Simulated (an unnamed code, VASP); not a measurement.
Al in VASP and in the unnamed code

The input INCAR:

```
  ALGO = Normal
  EDIFF = 1E-7
  EDIFFG = -0.01
  ENCUT = 600
  GGA = RE
  IBRION = 2
  ISIF = 3
  ISMEAR = -1
  LASPH = T
  LCHARG = F
  LREAL = F
  LWAVE = F
  NELM = 60
  NSW = 80
  PREC = Accurate
  SIGMA = 0.1
```

Contents of KPOINTS:

```
k-points
0
Gamma
  14 14 14
```

Contents of POSCAR:

```
Al
1.0
   -1.6070768880      1.6070768880      1.6070768880
    1.6070768880     -1.6070768880      1.6070768880
    1.6070768880      1.6070768880     -1.6070768880
Al
1
Direct
    0.0000000000      0.0000000000      0.0000000000
```

Input for the unnamed code:

```yaml
crystal:
  lattice:
    - [-1.607076888, 1.607076888, 1.607076888]
    - [1.607076888, -1.607076888, 1.607076888]
    - [1.607076888, 1.607076888, -1.607076888]
  atoms:
    - { symbol: Al, position: [0.0, 0.0, 0.0] }
hamiltonian:
  xc: revpbe
  pseudopotentials:
    kind: paw
    paw:
      Al: "pseudopotentials/Al.paw"
basis:
  ecutwfc: 420
  fft_grid_basis: typed
kpoints:
  mp_grid: { grid: [14, 14, 14], shift: [0, 0, 0] }
magnetization:
  spin_polarized: false
scf:
  occupations: { method: fermi_dirac, width: 0.1 }
relax:
  max_steps: 60
  f_tol: 0.01
  cell: {}
```

The cell was built by a generator and needn't be a form met in nature.

Alike in both runs: task relaxation of cell and atoms; functional revPBE; k mesh 14 × 14 × 14; occupations fermi-dirac, width 0.1 eV; no spin polarisation.

|  | VASP | unnamed code |
| --- | --- | --- |
| version | VASP 6.6.1 | unnamed code |
| potentials or method | VASP PAW PBE potentials, release 64 (Al) | plane waves (420 eV) with PAW, scalar-relativistic |
| plane-wave cutoff (eV) | 600 | 420 |
| valence electrons in the cell | 3 | 3 |

```csv
,VASP,unnamed code,unnamed code less VASP
relaxed volume (Å³/atom),17.17,17.20,+0.031
relaxed cell length with the largest relative difference (Å),2.815,2.817,+0.0017
energy change over the relaxation (meV/atom),-4,-5,-0.5
```

Caveats: the PAW data sets were made with another functional, which shifts forces and pressure a little (VASP).
